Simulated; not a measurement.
PbHfO₃ built on the cubic perovskite prototype: a band-structure calculation (PBE). Cell and atoms come from a relaxation with r2SCAN.

Input file:
```yaml
crystal:
  lattice:
    - [4.1319958926, 0.0, 0.0]
    - [0.0, 4.1319958926, 0.0]
    - [0.0, 0.0, 4.1319958926]
  atoms:
    - { symbol: Pb, position: [0.0, 0.0, 0.0] }
    - { symbol: Hf, position: [0.5, 0.5, 0.5] }
    - { symbol: O, position: [0.5, 0.5, 0.0] }
    - { symbol: O, position: [0.5, 0.0, 0.5] }
    - { symbol: O, position: [0.0, 0.5, 0.5] }
kpoints:
  mp_grid: { grid: [6, 6, 6] }
  band_path:
    path:
      - [[0.0, 0.0, 0.0], [-7.95342576903e-51, 0.5, -7.841127962606e-52], [0.5, 0.5, -5.437852134519e-35], [0.0, 0.0, 0.0], [0.5, 0.5, 0.5], [-7.95342576903e-51, 0.5, -7.841127962606e-52]]
      - [[0.5, 0.5, 0.5], [0.5, 0.5, -5.437852134519e-35]]
    npoints: 10
hamiltonian:
  xc: pbe
scf:
  occupations: { method: fermi_dirac, width: 0.02 }
  n_extra_bands: 5
output:
  forces: true
  stress: true
  eigenvalues: true
  write_density: true
  write_potential: true
  elf: true
  volumetric_format: npy
```

Run as `dft run input.yaml --threads 4 --pin off --max-ram 7372MiB --backend cpu --events-out ev --progress --plain --runs-dir out`. It took 1.1 s on 4 threads of Intel(R) Xeon(R) 6975P-C (Granite Rapids), on a shared host, load about 0.3 per core; peak host memory 0.46 GiB.

Problem. Predict the output.

Solution. The log, with set-up remarks and timings taken out:
```
Pseudopotential: Pb, paw, valence charge 14, recommended cutoff 420 eV (normal)
Pseudopotential: Hf, paw, valence charge 26, recommended cutoff 420 eV (normal)
Pseudopotential: O, paw, valence charge 6, recommended cutoff 420 eV (normal)
Functional definition: PBE
Crystal: 5 atoms, lattice volume = 70.547 Å³
Basis set: ecut = 420 eV, 1357 PW (Γ)
Bands: 34, of which v1, the nominal top of the filled ones, is band 29 counted from 1 (28 counted from 0)
Symmetry: 48 space group operations
Space group: Pm-3m (ITA 221)
k-points: 20 of 216
SCF iter   1: HF=-29335.000744 eV  Δρ=2.03e-3  dr2=5.59e-3
SCF iter   2: HF=-29335.000445 eV  Δρ=1.14e-3  dr2=2.23e-3
SCF iter   3: HF=-29334.999960 eV  Δρ=9.19e-4  dr2=5.68e-4
SCF iter   4: HF=-29334.999655 eV  Δρ=1.65e-4  dr2=1.47e-5
SCF iter   5: HF=-29334.999668 eV  Δρ=5.45e-5  dr2=4.37e-6
SCF iter   6: HF=-29334.999666 eV  Δρ=4.51e-5  dr2=1.26e-6
SCF iter   7: HF=-29334.999665 eV  Δρ=9.24e-6  dr2=3.85e-8
SCF 1 converged in 7 iterations: F = -29334.999666 eV  dr2 = 3.85e-8
Free energy (F): -29334.999666 eV
Fermi energy:    12.740173 eV
--- Stress (GPa, compression-positive) ---
        4.197903       0.000000       0.000000
        0.000000       4.197903       0.000000
        0.000000       0.000000       4.197903
  P = ⅓ Tr σ = 4.1979 GPa (41.979 kbar)
```
Only the leading digits can be foreseen; the rest is this run's record.

Levels along the path, in eV from the valence top (v1 is the last filled band, c1 the first empty one):
```csv
point,distance (1/Å),v1,c1
Γ,0.00,-0.36,4.31
·,0.15,-0.39,4.31
·,0.30,-0.42,4.32
·,0.46,-0.42,3.79
·,0.61,-0.28,2.87
X,0.76,0.00,2.47
·,0.91,-0.10,2.70
·,1.06,-0.35,3.25
·,1.22,-0.29,3.87
·,1.37,-0.08,4.36
M,1.52,0.00,4.46
·,1.74,-0.15,4.23
·,1.95,-0.47,3.88
·,2.17,-0.58,4.39
·,2.38,-0.43,4.47
Γ,2.60,-0.36,4.31
·,2.86,-0.65,4.53
·,3.12,-0.66,3.61
·,3.39,-0.38,3.46
·,3.65,-0.13,4.87
R,3.91,-0.03,5.85
·,4.13,-0.08,5.31
·,4.34,-0.25,4.47
·,4.56,-0.54,3.63
·,4.77,-0.22,2.87
X,4.99,0.00,2.47
R,4.99,-0.03,5.85
·,5.06,-0.03,5.79
·,5.22,-0.02,5.42
·,5.37,-0.02,4.96
·,5.52,-0.01,4.67
·,5.67,0.00,4.51
M,5.75,0.00,4.46
```

Planar averages along the third cell vector, from rho_z.tsv and v_z.tsv (valence density with its augmentation; electrostatic potential energy of an electron, of which only differences have a meaning):
```
z (Å)  ρ (e/Å³)  v_es (eV)
 0.00     1.058       3.40
 0.14     1.001       3.69
 0.41     0.652       5.87
 0.55     0.466       7.63
 0.69     0.326       9.55
 0.83     0.237      11.07
 1.10     0.201      12.20
 1.24     0.271      11.55
 1.38     0.439      10.17
 1.52     0.752       7.72
 1.79     1.771       3.01
 1.93     2.221       1.59
 2.07     2.396       1.10
 2.20     2.221       1.59
 2.48     1.223       5.11
 2.62     0.752       7.72
 2.75     0.439      10.17
 2.89     0.271      11.55
 3.17     0.195      12.05
 3.31     0.237      11.07
 3.44     0.326       9.55
 3.58     0.466       7.63
 3.86     0.849       4.54
 3.99     1.001       3.69
```

With PBE the gap is 2.47 eV and direct, at X. The gap is the least over the mesh and the extra points. At this geometry PBE finds +4.20 GPa, compression counted positive: its own equilibrium volume is larger.

No spin polarisation. The prototype was imposed, so other structures may be more stable.

Spin-orbit coupling is left out; in compounds of Pb, Bi, Tl or Hg it can lower a gap by up to about 1 eV, split its edges or invert the bands.
